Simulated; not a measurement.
Relaxed sheet of LaSI:

```
CELL_PARAMETERS angstrom
4.42835 0.00000 0.00000
-2.21417 3.83506 0.00000
0.00000 0.00000 32.00000
ATOMIC_POSITIONS crystal
La 0.00000 0.00000 0.51094
S 0.33333 0.66667 0.54451
I 0.66667 0.33333 0.44455
```

The calculation used an electronic-structure code, DFT PBE+D3(BJ), scalar-relativistic, plane waves, PAW. Settings: cutoff 420 eV, Γ-centred mesh 6×6×1 on the computed 3-atom cell, Gaussian smearing of 0.02 eV; no spin polarisation. No periodic images along c.

Atoms relax at each strain; gaps are the least on the k mesh and, where one was run, the band path; stress is positive in compression. Unstrained, the thickness is 3.199 Å; its gap was read on the k mesh alone and doesn't compare with the rows, so it is left out.

Q: How does it respond to biaxial strain?

A: 
```csv
strain (%),ΔE (meV/cell),σxx (N/m),σyy (N/m),gap,thickness (Å)
-4,78.9,1.96,1.96,3.09 eV,3.419
-2,19.5,0.93,0.93,3.23 eV,3.309
+2,18.7,-0.86,-0.86,3.37 eV,3.092
+4,74.1,-1.66,-1.66,3.24 eV,2.989
+7,221.6,-2.70,-2.70,3.03 eV,2.837
```

Spin-orbit coupling is left out, which matters for the bands of heavy elements. Empty f levels come out too low without a Hubbard U and can form the conduction band's edge or flat bands above it. The sheet is a generated trial structure of the 1T type, which may not exist.

The stresses at ±2 % give slopes of 45 (xx) and 45 N/m (yy), which are C11 + C12 and C22 + C12 of the sheet. The energy agrees: (ΔE₊ + ΔE₋)/(ε²·A) with A = 16.98 Å² is 90 N/m, against their sum of 90 N/m.

Wall-clock times with 3 atoms in the input, where recorded: PBE+D3(BJ) cell relaxation, 13 s; PBE+D3(BJ) relaxation (5 runs), 26 to 39 s each. They ran on 2 threads of Arm Neoverse V1. Launch command: `dft run input.yaml --threads 2 --pin off --max-ram 4096MiB --backend cpu --events-out ev --progress --plain --runs-dir out`. The times give a sense of scale, and aren't a controlled comparison. The hosts were shared, and the program was a development build.
